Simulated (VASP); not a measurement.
# Find the fault: F₂, polarisability of a molecule

F₂, molecule in box, 2 atoms in the cell. r2SCAN; PAW potentials F (PBE set).

The run ends normally, but its results are wrong: along x, y and z of the box off by up to 37 % of the largest value.

The input:

INCAR.step1:
```
SYSTEM = F
ALGO     = Normal         ! electronic algorithm
DIPOL    = 0.5 0.5 0.5  
EDIFF    = 1E-7           ! SCF threshold, eV
EFIELD   = -5E-4        
ENCUT    = 525            ! plane-wave cutoff, eV
IDIPOL   = 1            
ISMEAR   = 0              ! smearing method
ISYM     = 0            
LASPH    = .TRUE.         ! aspherical terms in the spheres
LCHARG   = .FALSE.        ! write CHGCAR
LDIPOL   = .TRUE.       
LMIXTAU  = .TRUE.       
LREAL    = .FALSE.        ! projectors in reciprocal space
LWAVE    = .FALSE.        ! write WAVECAR
METAGGA  = R2SCAN         ! meta-GGA
NELM     = 120            ! most SCF steps
PREC     = Accurate       ! precision mode
SIGMA    = 0.01           ! smearing width, eV
```

INCAR.step2, as INCAR.step1 but for:
```
- EFIELD = -5E-4
+ EFIELD = 5E-4
```

INCAR.step3, as INCAR.step2 but for:
```
- EFIELD = 5E-4
- IDIPOL = 1
+ EFIELD = -5E-4
+ IDIPOL = 2
```

INCAR.step4, as INCAR.step3 but for:
```
- EFIELD = -5E-4
+ EFIELD = 5E-4
```

INCAR.step5, as INCAR.step4 but for:
```
- EFIELD = 5E-4
- IDIPOL = 2
+ EFIELD = -5E-4
+ IDIPOL = 3
```

INCAR.step6, as INCAR.step5 but for:
```
- EFIELD = -5E-4
+ EFIELD = 5E-4
```

KPOINTS:
```
Automatic mesh
0
Gamma
  1 1 1
  0 0 0
```

POSCAR:
```
F
1.0
   11.2000000000      0.0000000000      0.0000000000
    0.0000000000     11.2000000000      0.0000000000
    0.0000000000      0.0000000000     11.2000000000
F
2
Direct
    0.4465701307      0.5194301350      0.4729999733
    0.5534298693      0.4805698650      0.5270000267
```

Commands (each step's output is kept before the next begins):
```
cat potpaw_PBE.64/F/POTCAR > POTCAR
cp INCAR.step1 INCAR
mpirun -np 4 vasp_gam > vasp.out
rm WAVECAR CHG
cp INCAR.step2 INCAR
mpirun -np 4 vasp_gam > vasp.out
rm WAVECAR CHG
cp INCAR.step3 INCAR
mpirun -np 4 vasp_gam > vasp.out
rm WAVECAR CHG
cp INCAR.step4 INCAR
mpirun -np 4 vasp_gam > vasp.out
rm WAVECAR CHG
cp INCAR.step5 INCAR
mpirun -np 4 vasp_gam > vasp.out
rm WAVECAR CHG
cp INCAR.step6 INCAR
mpirun -np 4 vasp_gam > vasp.out
```

## Answer

Cause: field so weak that the dipole change drowns in the threshold.

Field step (eV/Å): 0.0005 becomes 0.05.

Changes that mend it:
```
(step 1)
- EFIELD = -0.0005
+ EFIELD = -0.05
(step 2)
- EFIELD = 0.0005
+ EFIELD = 0.05
(step 3)
- EFIELD = -0.0005
+ EFIELD = -0.05
(step 4)
- EFIELD = 0.0005
+ EFIELD = 0.05
(step 5)
- EFIELD = -0.0005
+ EFIELD = -0.05
(step 6)
- EFIELD = 0.0005
+ EFIELD = 0.05
```

The working inputs serve as the yardstick here. Their own meshes and cutoffs needn't be converged.

Cost: 3 timed runs behind this (inputs of 2 atoms) took 9.7 min to 2.1 h of wall time each, on 4 MPI ranks of Intel Xeon 6975P-C (Granite Rapids). Among them: r2SCAN relaxation, 2.1 h. The hosts were shared, so the times are rough.
